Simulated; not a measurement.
input.yaml

```yaml
crystal:
  lattice:
    - [2.7666738623, 0.0, 0.0]
    - [-1.3833369312, 2.3960098488, 0.0]
    - [0.0, 0.0, 34.0]
  atoms:
    - { symbol: Ti, position: [0.3333333333, 0.6666666667, 0.5365201433] }
    - { symbol: Ti, position: [0.6666666667, 0.3333333333, 0.4634798567] }
    - { symbol: "N", position: [0.0, 0.0, 0.5] }
    - { symbol: F, position: [0.0, 0.0, 0.5753720816] }
    - { symbol: F, position: [0.0, 0.0, 0.4246279184] }
  periodic: [true, true, false]
basis:
  ecutwfc: 420
kpoints:
  mp_grid: { grid: [15, 15, 1] }
  band_path:
    path:
      - [0, 0, 0]
      - [0.5, 0, 0]
      - [0.3333333333333, 0.3333333333333, 0]
      - [0, 0, 0]
    npoints: 8
hamiltonian:
  xc: pbe
  dispersion: d3bj
scf:
  occupations: { method: gaussian, width: 0.1 }
output:
  forces: true
  stress: true
  eigenvalues: true
  write_density: true
  write_potential: true
  elf: true
  volumetric_format: npy
relax:
  adjacent_minimum: "off"
  f_tol: 0.01
  max_steps: 40
```

Command:
```bash
dft run input.yaml --threads 2 --pin off --max-ram 6144MiB --backend cpu --events-out ev --progress --plain --runs-dir out
```

Computed with an electronic-structure code, DFT PBE+D3(BJ), scalar-relativistic, plane waves, PAW.

Part of what the program printed, abridged (iterations and final results):

```
SCF iter   1: F=—  HF=-7007.439892 eV  |F-HF|=—  |Δ(HF+E_count)|=         —  Δρ=6.84e-3  dr2=1.09e-1  ethr=1.77e-3  ⟨swp⟩=11.8  Hψ=5216  notcnv=0
SCF iter   2: F=—  HF=-7007.418886 eV  |F-HF|=—  |Δ(HF+E_count)|=   2.10e-2  Δρ=3.43e-3  dr2=1.86e-2  ethr=2.53e-4  ⟨swp⟩=3.8  Hψ=2038  notcnv=0  defer=27
SCF iter   3: F=—  HF=-7007.415106 eV  |F-HF|=—  |Δ(HF+E_count)|=   3.78e-3  Δρ=7.07e-4  dr2=1.54e-3  ethr=4.33e-5  ⟨swp⟩=2.9  Hψ=1599  notcnv=0  defer=27
SCF iter   4: F=—  HF=-7007.415030 eV  |F-HF|=—  |Δ(HF+E_count)|=   7.65e-5  Δρ=2.84e-4  dr2=1.24e-4  ethr=3.59e-6  ⟨swp⟩=3.4  Hψ=1656  notcnv=0  defer=27
SCF iter   5: F=—  HF=-7007.415092 eV  |F-HF|=—  |Δ(HF+E_count)|=   6.28e-5  Δρ=9.05e-5  dr2=1.18e-5  ethr=2.87e-7  ⟨swp⟩=3.5  Hψ=1560  notcnv=0  defer=27
SCF iter   6: F=-7007.415122 eV  HF=-7007.415113 eV  |F-HF|=9.16e-6  |Δ(HF+E_count)|=   2.08e-5  Δρ=3.98e-5  dr2=1.80e-6  ethr=5.81e-9  ⟨swp⟩=28.8  Hψ=10332  notcnv=0
SCF iter   7: F=-7007.415123 eV  HF=-7007.415120 eV  |F-HF|=3.59e-6  |Δ(HF+E_count)|=   6.34e-6  Δρ=1.57e-5  dr2=2.04e-7  ethr=4.18e-9  ⟨swp⟩=15.3  Hψ=7965  notcnv=0
SCF 1 converged in 7 iterations: F = -7007.415123 eV  dr2 = 2.04e-7
relax step   1: F+E_penalty+E_count = -7007.41512315 eV  Δ(F+E_penalty+E_count) = +0.000e0 eV  max|allowed force component| = 4.433e-1 eV/Å  Δτ_max = 0.0000 Å  (7 SCF iters, dr2 threshold 2.50e-6 eV, accepted)
Initial density: handed on by an earlier stage of this run
Initial wavefunctions: those handed on with the density
SCF iter   1: F=—  HF=-7007.448560 eV  |F-HF|=—  |Δ(HF+E_count)|=         —  Δρ=3.10e-3  dr2=2.29e-2  ethr=5.35e-5  ⟨swp⟩=2.9  Hψ=3048  notcnv=0  defer=25
SCF iter   2: F=—  HF=-7007.444697 eV  |F-HF|=—  |Δ(HF+E_count)|=   3.86e-3  Δρ=1.45e-3  dr2=3.87e-3  ethr=5.32e-5  ⟨swp⟩=2.9  Hψ=1269  notcnv=0  defer=25
SCF iter   3: F=—  HF=-7007.444234 eV  |F-HF|=—  |Δ(HF+E_count)|=   4.63e-4  Δρ=3.66e-4  dr2=1.95e-4  ethr=9.01e-6  ⟨swp⟩=3.3  Hψ=1621  notcnv=0  defer=25
SCF iter   4: F=—  HF=-7007.444351 eV  |F-HF|=—  |Δ(HF+E_count)|=   1.17e-4  Δρ=1.74e-4  dr2=3.77e-5  ethr=4.54e-7  ⟨swp⟩=3.3  Hψ=1606  notcnv=0  defer=25
SCF iter   5: F=-7007.444415 eV  HF=-7007.444397 eV  |F-HF|=1.75e-5  |Δ(HF+E_count)|=   4.58e-5  Δρ=6.93e-5  dr2=5.14e-6  ethr=2.86e-8  ⟨swp⟩=29.2  Hψ=10917  notcnv=0
SCF 2 converged in 5 iterations: F = -7007.444415 eV  dr2 = 5.14e-6
relax step   2: F+E_penalty+E_count = -7007.44441461 eV  Δ(F+E_penalty+E_count) = -2.929e-2 eV  max|allowed force component| = 9.650e-2 eV/Å  Δτ_max = 0.0430 Å  (5 SCF iters, dr2 threshold 1.23e-5 eV, accepted)
SCF iter   1: F=—  HF=-7007.445527 eV  |F-HF|=—  |Δ(HF+E_count)|=         —  Δρ=5.85e-4  dr2=9.41e-4  ethr=2.12e-5  ⟨swp⟩=2.0  Hψ=1470  notcnv=0
SCF iter   2: F=—  HF=-7007.445250 eV  |F-HF|=—  |Δ(HF+E_count)|=   2.77e-4  Δρ=3.42e-4  dr2=1.87e-4  ethr=2.19e-6  ⟨swp⟩=4.1  Hψ=1815  notcnv=0
SCF iter   3: F=—  HF=-7007.445271 eV  |F-HF|=—  |Δ(HF+E_count)|=   2.13e-5  Δρ=1.16e-4  dr2=1.65e-5  ethr=4.34e-7  ⟨swp⟩=3.7  Hψ=1655  notcnv=0
SCF iter   4: F=—  HF=-7007.445280 eV  |F-HF|=—  |Δ(HF+E_count)|=   9.22e-6  Δρ=4.04e-5  dr2=1.97e-6  ethr=3.84e-8  ⟨swp⟩=3.4  Hψ=1561  notcnv=0
SCF iter   5: F=-7007.445290 eV  HF=-7007.445288 eV  |F-HF|=2.09e-6  |Δ(HF+E_count)|=   7.45e-6  Δρ=1.58e-5  dr2=2.65e-7  ethr=1.35e-9  ⟨swp⟩=24.6  Hψ=9078  notcnv=0
SCF 3 converged in 5 iterations: F = -7007.445290 eV  dr2 = 2.65e-7
relax step   3: F+E_penalty+E_count = -7007.44528967 eV  Δ(F+E_penalty+E_count) = -8.751e-4 eV  max|allowed force component| = 4.423e-3 eV/Å  Δτ_max = 0.0092 Å  (5 SCF iters, dr2 threshold 5.82e-7 eV, accepted)
SCF iter   1: F=—  HF=-7007.445327 eV  |F-HF|=—  |Δ(HF+E_count)|=         —  Δρ=1.56e-5  dr2=2.58e-7  ethr=6.02e-10  ⟨swp⟩=1.0  Hψ=2106  notcnv=0
SCF iter   2: F=-7007.445290 eV  HF=-7007.445289 eV  |F-HF|=8.01e-7  |Δ(HF+E_count)|=   3.85e-5  Δρ=8.10e-6  dr2=6.40e-8  ethr=2.33e-10  ⟨swp⟩=15.9  Hψ=8632  notcnv=0
SCF 4 converged in 2 iterations: F = -7007.445290 eV  dr2 = 6.40e-8
relax step   4: F+E_penalty+E_count = -7007.44528972 eV  Δ(F+E_penalty+E_count) = -4.783e-8 eV  max|allowed force component| = 4.304e-3 eV/Å  Δτ_max = 0.0000 Å  (2 SCF iters, accepted)
WARN: The output density's exchange-correlation potential varies sharply where the density is thin. Do not read a vacuum level from v_tot or v_xc, or from such a field of the output density. On a cell that repeats whose density bears no net charge and no dipole along the vacuum's axis use v_es (v_loc + v_h of the components); under efield.dipole_correction with no amplitude use v_es + v_field, which holds any external_charges[].barrier, or the levels of the report's work_function block, which leave it out; under a non-zero efield.amplitude the vacuum is tilted and has no level; on a cell that repeats and bears such a dipole with no correction it is tilted too, and efield.dipole_correction wi ...
SCF converged after 2 iterations
Free energy (F): -7007.445290 eV
Harris-Foulkes:  -7007.445289 eV  (|F-HF|=8.01e-7)
Internal energy: -7007.429928 eV  (E = F + TS)
E sigma→0 (E₀):  -7007.437609 eV
Entropy (-TS):   -0.015362 eV (-3.072 meV/atom)
Fermi energy:    -5.159996 eV
--- Per-component energies (eV) ---
  E_band       = -1109.590384
  E_kinetic    = 1103.179890
  E_local      = -164264.507775  (includes V_loc(G=0)·N_el)
  E_nonlocal   = 207.297053
  E_hartree    = 81435.110218
  E_xc         = -419.748467
  E_vxc        = -531.964359  (∫ρ·V_xc dr)
  E_paw        = -2624.223441  (= ΣΔE_a)
  E_vpaw       = -493.826751  (= ΣTr[D̂ρ^β])
  E_aug_tail   = 0.004327  (compensation charges beyond the density's cutoff)
  E_ewald      = 77556.738134
  E_disp       = -1.279865  (pairwise vdW)
  E_smearing   = -0.015362  (= −TS)
--- Forces (eV/Å), atoms counted from 1 ---
  atom   1  Ti     0.00000000     0.00000000    -0.00430380
  atom   2  Ti     0.00000000     0.00000000     0.00430380
  atom   3  N      0.00000000     0.00000000     0.00000000
  atom   4  F      0.00000000     0.00000000     0.00313634
  atom   5  F      0.00000000     0.00000000    -0.00313634
--- 2D stress c σ (N/m, compression-positive) ---
       14.617477       0.000000       0.000000
        0.000000      14.617477       0.000000
        0.000000       0.000000       0.000000
  P = ½ c Tr σ = 14.6175 N/m
--- Band table (eV; the first three rows and the last of 27) ---
  k-point 0: bands = ["-62.6893", "-62.6350", "-39.3777", "-38.9724", "-38.5071", "-38.5071", "-38.4894", "-38.4894", "-30.6913", "-30.6484", "-21.5780", "-13.6626", "-12.4470", "-11.2928", "-11.2928", "-11.2911", "-11.2911", "-10.1717", "-9.0692", "-9.0692", "-6.1572", "-4.7305", "-4.7305", "-3.8077", "-3.4692", "-3.4692", "-3.0646"]
  k-point 1: bands = ["-62.6818", "-62.6286", "-39.3618", "-38.9666", "-38.5518", "-38.5339", "-38.5185", "-38.4958", "-30.6719", "-30.6333", "-21.5360", "-13.5883", "-12.4392", "-11.4174", "-11.3912", "-11.3076", "-11.2985", "-10.1554", "-9.2496", "-9.0931", "-6.0923", "-5.0897", "-4.6458", "-3.6114", "-3.4951", "-3.4795", "-3.0471"]
  k-point 2: bands = ["-62.6606", "-62.6105", "-39.3165", "-38.9544", "-38.6793", "-38.6513", "-38.5489", "-38.5158", "-30.6190", "-30.5913", "-21.4169", "-13.3891", "-12.4278", "-11.7289", "-11.6555", "-11.3471", "-11.3300", "-10.1737", "-9.6826", "-9.1523", "-5.9795", "-5.6096", "-4.3961", "-3.7309", "-3.4868", "-3.1616", "-2.9644"]
  k-point 26: bands = ["-62.4783", "-62.4783", "-39.3298", "-39.1964", "-39.1270", "-39.1270", "-38.8171", "-38.8171", "-30.2842", "-30.2776", "-20.3777", "-13.1054", "-13.1054", "-12.5038", "-12.5038", "-12.3433", "-12.0898", "-11.1697", "-11.1697", "-10.3180", "-5.2661", "-5.2661", "-2.9604", "-2.9604", "-2.9065", "-2.2495", "-1.6526"]
--- Relaxed structure (4 steps of the walk, 4 accepted, 0 SCFs on fresh bases) ---
  F+E_penalty+E_count = -7007.44528972 eV   max|allowed force component| = 4.304e-3 eV/Å
  cell:  # Å, volume = 225.3852 Å³
    - [2.76667386, 0.0, 0.0]
    - [-1.38333693, 2.39600984, 0.0]
    - [0.0, 0.0, 34.0]
  atoms:
    - { symbol: Ti, position: [0.33333333, 0.66666666, 0.53733700] }
    - { symbol: Ti, position: [0.66666666, 0.33333333, 0.46266299] }
    - { symbol: N, position: [0.0, 0.0, 0.5] }
    - { symbol: F, position: [0.0, 0.0, 0.57690715] }
    - { symbol: F, position: [0.0, 0.0, 0.42309284] }
```

The relaxation met its thresholds.

Spin polarisation was left out, and a magnetic state may lie lower.

The PBE+D3(BJ) relaxation behind this (5 atoms in its input) took 23 s of wall time on 2 threads (processor not recorded). The program was a development build.
